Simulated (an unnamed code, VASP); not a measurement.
## Ir2O3 in VASP and in the unnamed code

```
CELL_PARAMETERS angstrom
4.58633 0.00000 0.00000
0.00000 4.58633 0.00000
0.00000 0.00000 4.58633
ATOMIC_POSITIONS crystal
Ir 0.25000 0.25000 0.25000
Ir 0.25000 0.75000 0.75000
Ir 0.75000 0.75000 0.25000
Ir 0.75000 0.25000 0.75000
O 0.50000 0.00000 0.00000
O 0.50000 0.00000 0.50000
O 0.00000 0.50000 0.00000
O 0.50000 0.50000 0.00000
O 0.00000 0.50000 0.50000
O 0.00000 0.00000 0.50000
```

Change from the starting cell: species swapped into the Ag2O3 type (Pn-3m, No. 224).

Alike in both runs: task relaxation of cell and atoms; functional PBE; k mesh 3 × 3 × 3; occupations gaussian, width 0.15 eV; collinear spin.

|  | VASP | unnamed code |
| --- | --- | --- |
| version | VASP 6.6.1 | unnamed code |
| potentials or method | VASP PAW PBE potentials, release 64 (Ir, O) | scalar-relativistic, plane waves, PAW |
| plane-wave cutoff (eV) | 600 | 420 |
| valence electrons in the cell | 72 | 104 |

|  | VASP | unnamed code | unnamed code less VASP |
| --- | --- | --- | --- |
| gap on the k mesh at the Fermi level, each at its own relaxed structure (eV) | 0.19 | 0.27 | +0.075 |
| net moment per atom (μB) | 0.00 | 0.00 | 0.000 |
| relaxed volume (Å³/atom) | 11.21 | 11.09 | -0.115 |
| relaxed cell length with the largest relative difference (Å) | 4.821 | 4.805 | -0.0166 |
| energy change over the relaxation (meV/atom) | -222 | -199 | +23.1 |

The two sets of potentials don't hold the same shells in valence. The unnamed code warned: «seeded_moment_not_kept».

Caveats: the k mesh is coarse (spacing up to 0.46 Å⁻¹), so the values aren't converged; the volume moved by over 15 %; spin-orbit coupling is left out, which moves the levels of the heavy elements; an odd mesh through Γ misses points on the zone boundary, where band edges often lie.

How long it took:

|  | VASP | unnamed code |
| --- | --- | --- |
| wall time | not given | 30 s |
| run on | 1 core | 1 thread |
| processor | Intel Xeon Platinum 8488C (Sapphire Rapids) | Arm Neoverse V1 |
| launch command | `mpirun -np 1 vasp_std > vasp.out` | `dft run input.yaml --threads 1 --pin off --max-ram 2560MiB --backend cpu --events-out ev --progress --plain --runs-dir out` |

Each run was timed once on a host shared with other jobs, which can slow it. The unnamed code's time covers its whole relaxation, of 7 steps. The unnamed code was a development build. These times show the scale of the cost.
